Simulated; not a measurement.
input.yaml

```yaml
crystal:
  lattice:
    - [2.8922324748, 0.0, 0.0]
    - [0.0, 2.8922324748, 0.0]
    - [0.0, 0.0, 2.8938322577]
  atoms:
    - { symbol: Cr, position: [0.0, 0.0, 0.0], spin: 1.295 }
    - { symbol: Cr, position: [0.5, 0.5, 0.5], spin: -1.295 }
hamiltonian:
  xc: revpbe
  pseudopotentials:
    kind: paw
    paw:
      Cr: "pseudopotentials/Cr.paw"
basis:
  ecutwfc: 420
  fft_grid_basis: typed
kpoints:
  mp_grid: { grid: [18, 18, 18], shift: [0, 0, 0] }
magnetization:
  spin_polarized: true
scf:
  occupations: { method: fermi_dirac, width: 0.05 }
output:
  write_density: true
  write_potential: true
  elf: true
  volumetric_format: npy
```

Terminal output

```
Engine: dft, aarch64-unknown-linux-gnu
Pseudopotentials: kind: paw
Pseudopotential: Cr, paw, valence charge 14, recommended cutoff 420 eV (normal) 
Functional definition: revPBE
  parameter kappa = 1.245
  parameter beta = 0.06672455060314922
  exchange = pbe_x(kappa = kappa, mu = beta*pi^2/3)
  correlation = pbe_c(beta = beta)
Crystal: 2 atoms, lattice volume = 24.207 Å³
Basis set: ecut = 420 eV, 461 PW (Γ)
Bands: 20, of which v1, the nominal top of the filled ones, is band 14 counted from 1 (13 counted from 0)
Symmetry: 16 space group operations
Space group: P4/mmm (ITA 123), of the structure as read, at distance tolerance 2.9e-5 Å
Magnetic group: BNS 123.350 (UNI 1010), of the structure as read, at distance tolerance 2.9e-5 Å
k-points: 550 of 5832
Non-local potential: Cr, projectors of the file, l = 0: 3, l = 1: 2, l = 2: 3, l = 3: 1
PAW form: soft (Blöchl's): semilocal exchange-correlation on the pseudo side does not see the compensation charge
PAW frozen core: Cr, regenerated for the run's functional, and the local potential with it (the file was generated under x = pbe(κ = 0.804, μ = 0.2195149727645171), c = pbe(β = 0.06672455060314922))
PAW one-centre angular grid: Cr, 590 points (default); XC on 64 Gauss nodes
Initial density: superposition of atomic densities (chi_scale 0.1, normalization cell)
Starting moments: Σ|m| = 2.59 μB on 2 of 2 sites
Starting magnetic order: antiferromagnet; a translation exchanges its spin sublattices: spin-degenerate at every k-point
Initial wavefunctions: pseudopotential atomic-orbital guess
Functional: x = revpbe(κ = 1.245, μ = 0.2195149727645171), c = pbe(β = 0.06672455060314922)
SCF iter   1: F=—  HF=-6766.658743 eV  |F-HF|=—  |Δ(HF+E_count)|=         —  Δρ=1.39e-1 (↑1.39e-1 ↓1.39e-1)  dr2=1.12e1  dr2_m=1.21e0  M=0.000 μB ∫|m|=0.628 μB  β_m=0.30  ethr=3.10e-3  ⟨swp⟩=3.4  Hψ=38002  notcnv=0
Mixer restart at iter 1: flushing history
SCF iter   2: F=—  HF=-6763.138139 eV  |F-HF|=—  |Δ(HF+E_count)|=    3.52e0  Δρ=7.34e-2 (↑7.34e-2 ↓7.34e-2)  dr2=3.48e0  dr2_m=2.89e-1  M=0.000 μB ∫|m|=0.944 μB  β_m=0.45  ethr=3.10e-3  ⟨swp⟩=2.0  Hψ=24980  notcnv=0  defer=322
SCF iter   3: F=—  HF=-6761.935162 eV  |F-HF|=—  |Δ(HF+E_count)|=    1.20e0  Δρ=3.50e-2 (↑3.50e-2 ↓3.50e-2)  dr2=5.85e-2  dr2_m=2.25e-1  M=0.000 μB ∫|m|=1.885 μB  β_m=0.68  ethr=3.10e-3  ⟨swp⟩=2.2  Hψ=22223  notcnv=0  defer=318
SCF iter   4: F=—  HF=-6761.993250 eV  |F-HF|=—  |Δ(HF+E_count)|=   5.81e-2  Δρ=3.45e-2 (↑3.45e-2 ↓3.45e-2)  dr2=1.36e-1  dr2_m=2.15e-1  M=0.000 μB ∫|m|=2.473 μB  β_m=0.84  ethr=2.09e-4  ⟨swp⟩=2.5  Hψ=26262  notcnv=0  defer=76
SCF iter   5: F=—  HF=-6761.938016 eV  |F-HF|=—  |Δ(HF+E_count)|=   5.52e-2  Δρ=5.52e-3 (↑5.52e-3 ↓5.52e-3)  dr2=4.75e-4  dr2_m=6.54e-3  M=0.000 μB ∫|m|=2.641 μB  β_m=0.92  ethr=2.09e-4  ⟨swp⟩=2.9  Hψ=22509  notcnv=0  defer=2
SCF iter   6: F=—  HF=-6761.938026 eV  |F-HF|=—  |Δ(HF+E_count)|=   1.06e-5  Δρ=9.30e-4 (↑9.30e-4 ↓9.30e-4)  dr2=3.16e-4  dr2_m=9.48e-5  M=0.000 μB ∫|m|=2.750 μB  β_m=0.96  ethr=1.70e-6  ⟨swp⟩=2.0  Hψ=21067  notcnv=0  defer=7
SCF iter   7: F=—  HF=-6761.938046 eV  |F-HF|=—  |Δ(HF+E_count)|=   1.90e-5  Δρ=3.67e-4 (↑3.67e-4 ↓3.67e-4)  dr2=6.16e-7  dr2_m=2.98e-5  M=0.000 μB ∫|m|=2.782 μB  β_m=0.98  ethr=1.13e-6  ⟨swp⟩=2.0  Hψ=14299  notcnv=0  defer=7
SCF iter   8: F=—  HF=-6761.938044 eV  |F-HF|=—  |Δ(HF+E_count)|=   1.80e-6  Δρ=2.98e-5 (↑2.98e-5 ↓2.98e-5)  dr2=1.19e-9  dr2_m=1.96e-7  M=0.000 μB ∫|m|=2.790 μB  β_m=0.99  ethr=2.20e-9  ⟨swp⟩=2.7  Hψ=18966  notcnv=0  defer=10
SCF iter   9: F=—  HF=-6761.938044 eV  |F-HF|=—  |Δ(HF+E_count)|=   1.97e-8  Δρ=1.82e-5 (↑1.82e-5 ↓1.82e-5)  dr2=2.04e-8  dr2_m=6.70e-8  M=0.000 μB ∫|m|=2.789 μB  β_m=0.99  ethr=4.26e-12  ⟨swp⟩=3.0  Hψ=21731  notcnv=0  defer=10
SCF iter  10: F=-6761.938044 eV  HF=-6761.938044 eV  |F-HF|=3.55e-11  |Δ(HF+E_count)|=   1.32e-8  Δρ=4.18e-7 (↑4.18e-7 ↓4.18e-7)  dr2=5.00e-11  dr2_m=1.94e-11  M=0.000 μB ∫|m|=2.789 μB  ethr=4.26e-12  ⟨swp⟩=1.1  Hψ=33881  notcnv=0
SCF 1 converged in 10 iterations: F = -6761.938044 eV  dr2 = 5.00e-11
SCF converged after 10 iterations
Magnetization: 0.0000 μB (14.0000 up, 14.0000 down)
Absolute magnetization: 2.7890 μB (∫|ρ↑−ρ↓|)
Spin contamination: 0.6818 ħ² per cell (⟨S²⟩ above its minimum at these occupations)
Per-site moments (μB) at R_I (Å): [(1.3000568881326693, 1.0333985885453683), (-1.3000568881326693, 1.0333985885453683)]
Free energy (F): -6761.938044 eV
Harris-Foulkes:  -6761.938044 eV  (|F-HF|=3.55e-11)
Internal energy: -6761.933285 eV  (E = F + TS)
E sigma→0 (E₀):  -6761.935664 eV
Entropy (-TS):   -0.004759 eV (-2.380 meV/atom)
Fermi energy:    18.484640 eV
--- Per-component energies (eV) ---
  E_band       = -312.589175
  E_kinetic    = 685.008727
  E_local      = -2433.194113  (includes V_loc(G=0)·N_el)
  E_nonlocal   = 156.252141
  E_hartree    = 1057.233859
  E_xc         = -279.990141
  E_vxc        = -356.769414  (∫ρ·V_xc dr)
  E_paw        = -2396.548985  (= ΣΔE_a)
  E_vpaw       = -478.355458  (= ΣTr[D̂ρ^β])
  E_aug_tail   = 0.000851  (compensation charges beyond the density's cutoff)
  E_ewald      = -3550.622775
  E_core_change = -0.072849  (= ΣΔE_core)
  E_smearing   = -0.004759  (= −TS)
  E_closure    = 0.000000  (closes the sum)
  Σ components = -6761.938044   (vs F -6761.938044, Δ=0.00e0)
--- Band table (eV; the first three rows and the last of 1100) ---
  k-point 0 ↑: bands = ["-53.8786", "-52.4541", "-25.1424", "-25.1416", "-25.1416", "-23.6553", "-23.6545", "-23.6545", "10.7662", "14.4807", "14.4823", "17.6181", "17.6181", "17.6222", "19.7724", "19.7767", "21.1146", "21.1150", "21.1150", "28.6618"]
  k-point 1 ↑: bands = ["-53.8778", "-52.4542", "-25.1452", "-25.1398", "-25.1398", "-23.6615", "-23.6558", "-23.6558", "10.8315", "14.5155", "14.5161", "17.6126", "17.6126", "17.6419", "19.7278", "19.7936", "21.0297", "21.0297", "21.0901", "28.3233"]
  k-point 2 ↑: bands = ["-53.8754", "-52.4544", "-25.1530", "-25.1347", "-25.1347", "-23.6791", "-23.6595", "-23.6595", "11.0253", "14.6143", "14.6173", "17.5977", "17.5977", "17.7004", "19.5959", "19.8427", "20.7961", "20.7961", "21.0181", "27.4710"]
  k-point 549 ↓: bands = ["-53.8247", "-52.4292", "-25.2046", "-25.2046", "-25.2044", "-23.8297", "-23.8296", "-23.8296", "15.9034", "15.9058", "15.9058", "16.7746", "16.7767", "16.7767", "19.5318", "19.5344", "20.6902", "20.6929", "28.2399", "28.2399"]
```

The run behind this (2 atoms in its input) took 16 s (wall time) on 2 threads of Arm Neoverse V2. The host was shared, and the program was a development build.
